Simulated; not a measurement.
Method: DFT PBE, scalar-relativistic, plane waves, PAW. Cutoff 420 eV, Γ-centred meshes of about 0.25 Å⁻¹ or finer for metals and 0.3 Å⁻¹ for insulators (2π included), Gaussian smearing. No spin polarisation.

These are static total energies at zero pressure.

Compare these two cells of CdIn2O2, each relaxed at this level.

A. Space group P-3m1 (No. 164), trigonal, a = 3.409 Å, c = 10.701 Å. Around Cd lie 6 Cd at 3.41 Å, 6 O at 3.63 Å and 2 In at 3.91 Å; around In lie 3 O at 2.15 Å, 1 In at 2.88 Å, 6 In at 3.41 Å and 1 Cd at 3.91 Å; around O lie 3 In at 2.15 Å, 6 O at 3.41 Å and 3 Cd at 3.63 Å.

B. Space group P-3m1 (No. 164), trigonal, a = 3.390 Å, c = 8.934 Å. Cd has 6 O at 2.39 Å; In is surrounded by 3 O at 2.48 Å; O is surrounded by 3 Cd at 2.39 Å and 3 In at 2.48 Å.

Question: Which form is favoured at zero pressure, and by what margin per atom?

Answer: A is lower, by 41 meV/atom. A has space group P-3m1 (No. 164), 21.5 Å³/atom and no gap on its mesh; B has space group P-3m1 (No. 164), 17.8 Å³/atom and no gap. Counting O atoms around Cd and In (those within 1.25 times the shortest such distance or 1.15 times the sum of covalent radii; the shortest distance is added where it exceeds 1.18 times the sum of covalent radii), A has Cd 6 from 3.6 Å, In 3 and B has Cd 6, In 3 from 2.5 Å. Both come from trial cells of a structure search, whose lowest cell (P-3m1, 18.0 Å³/atom) lies 48 meV/atom below the lower of the two.

Weakly bound directions are ill-defined at this level, which has no dispersion term (P-3m1 at 21.5 Å³/atom, P-3m1 at 17.8 Å³/atom), and this can change margins and order among such cells. Trial moments fell under 0.15 μB along the way in P-3m1; another start might hold them. Cells relaxed within their symmetry can be saddle points. Some structure types and database cells were kept out of the candidates from the start, so a known form may be missing.

Wall-clock times with 5 atoms in the input, where recorded: PBE single point (4 runs), 8.8 to 12 s each; PBE cell relaxation (3 runs), 72 s to 2 min each. They ran on one thread of Arm Neoverse V2. Launch command: `dft run input.yaml --threads 1 --pin off --max-ram 2560MiB --backend cpu --events-out ev --progress --plain --runs-dir out`. The times give a sense of scale, and aren't a controlled comparison. The hosts were shared with other jobs. The program was a development build.
